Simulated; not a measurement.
These are results of DFT PBE, scalar-relativistic, plane waves, PAW, not measurements. All cells share a 420 eV cutoff and Γ-centred k meshes spaced at most about 0.3 Å⁻¹ (about 0.25 or finer for metals, 2π included). Collinear spin in cells that started with moments and kept them past the coarse steps, no spin elsewhere.

Temperature and zero-point effects are left out. All come from trial cells, and lower structures may exist.

Problem. These unrelaxed guesses for Y3Co are each relaxed within their symmetry. Order them by the energy at which they end, lowest first.
A.

```
Y Co
1.0
     0.00000    3.45405    3.45405
     3.45405    0.00000    3.45405
     3.45405    3.45405    0.00000
Y Co
3 1
Direct
  0.25000 0.25000 0.25000
  0.75000 0.75000 0.75000
  0.50000 0.50000 0.50000
  0.00000 0.00000 0.00000
```

B.

```
Y Co
1.0
     4.58446    0.00000    0.00000
     0.00000    4.58446    0.00000
     0.00000    0.00000    4.58446
Y Co
3 1
Direct
  0.00000 0.50000 0.50000
  0.50000 0.00000 0.50000
  0.50000 0.50000 0.00000
  0.00000 0.00000 0.00000
```

C.

```
Y Co
1.0
     4.51861    0.00000    0.00000
    -2.25931    3.91323    0.00000
     0.00000    0.00000    4.76892
Y Co
3 1
Cartesian
  0.0000 0.0000 2.3845
  0.0000 2.6088 0.0000
  2.2593 1.3044 0.0000
  0.0000 0.0000 0.0000
```

Solution. C (ends in P6/mmm, 0 meV/atom), B (ends in Pm-3m, Cu3Au (L1_2) type, 126 meV/atom), A (ends in Fm-3m, BiF3 (D0_3) type, 159 meV/atom). Even the lowest end lies +0.17 eV/atom against the elements.

The magnetic state reached may not be the lowest. Trial moments died out on the coarse mesh in P6/mmm; another magnetic start might hold. Cells relaxed within their symmetry can be saddle points. Some types were kept out of the candidates beforehand, so the set may lack a known form.

Wall time of the runs with 4 atoms in the input, where recorded: PBE single point, 22 s; PBE cell relaxation (3 runs), 2 to 4.1 min each. They ran on one thread of Intel Xeon at 2.5 GHz (Skylake/Cascade Lake). Launch command: `dft run input.yaml --threads 1 --pin off --max-ram 2560MiB --backend cpu --events-out ev --progress --plain --runs-dir out`. Each time covers all that its run computed. The hosts were shared with other jobs. The program was a development build.
